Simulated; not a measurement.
# Li started on a Mg site in rocksalt MgO, 216 atoms, charge −1

All numbers come from an electronic-structure code (PAW, plane waves, no spin–orbit coupling) at the single k point (¼, ¼, ¼) without its symmetry partners. The atoms were relaxed with PBEsol in a fixed cell; other functionals are single points on those atoms unless said otherwise. The valence top and gap of the host come from its small cell on a dense mesh, with the band extrema sought between the mesh points, lined up by the mean potential, PBEsol gap 4.62 eV, HSE06 gap 6.46 eV. The charge correction uses an assumed dielectric constant of 9.8.

Cell: a = 12.643 Å, b = 12.643 Å, c = 12.643 Å, α = 90.00°, β = 90.00°, γ = 90.00°.

Nearest atoms after relaxation, from the placed atom (for vacancies from the middle of the vacant sites): O at 2.16 Å, O at 2.16 Å, O at 2.16 Å, O at 2.16 Å, O at 2.16 Å, O at 2.16 Å, Mg at 2.93 Å, Mg at 2.93 Å.

Chemical potentials μ are those of reference phases of the elements at zero temperature by the same functional (the usual solids, diamond for C, grey Sn, and the molecules H2, N2, O2, F2, Cl2, Br2 and S8).

```csv
functional,E(defect) − E(host) − Σ nμ + q·E_VBM (eV),monopole (eV),alignment (eV),formation energy at E_F = VBM (eV),moment (μB),"wall time, shared host"
PBEsol,3.41,0.16,0.03,3.60,0 (no spin),8.7 s on NVIDIA GB200 (relaxation)
HSE06,4.51,0.16,0.04,4.71,0 (no spin),2.5 min on NVIDIA GB200
```

(1) How does the monopole term follow by hand for this cubic cell?

HSE06 one-electron levels near the gap (the ten most localised at most), from the host's valence top, not corrected for the charge's images:

| level (eV) | spin | filling | atoms sharing it | element of the atom with most weight |
| --- | --- | --- | --- | --- |
| -0.29 | both | 2.00 | 98.2 | spread |
| -0.26 | both | 2.00 | 101.1 | spread |
| -0.23 | both | 2.00 | 83.9 | spread |
| -0.23 | both | 2.00 | 84.2 | spread |
| -0.23 | both | 2.00 | 93.1 | spread |
| -0.16 | both | 2.00 | 35.0 | O |
| -0.13 | both | 2.00 | 27.3 | O |
| -0.13 | both | 2.00 | 27.4 | O |
| -0.03 | both | 2.00 | 75.5 | spread |
| -0.03 | both | 2.00 | 75.9 | spread |

All elements are taken at their own reference at once; growth conditions shift these energies, within the limits that competing phases set.

One k point and a cell of this size can leave errors of several tenths of an eV in such numbers.

Results:

(1) q²·α·e²/(4πε₀)/(2εL) with the Madelung constant α = 2.837 and e²/4πε₀ = 14.40 eV·Å: 1 × 2.837 × 14.40 / (2 × 9.8 × 12.643) = 0.16 eV.
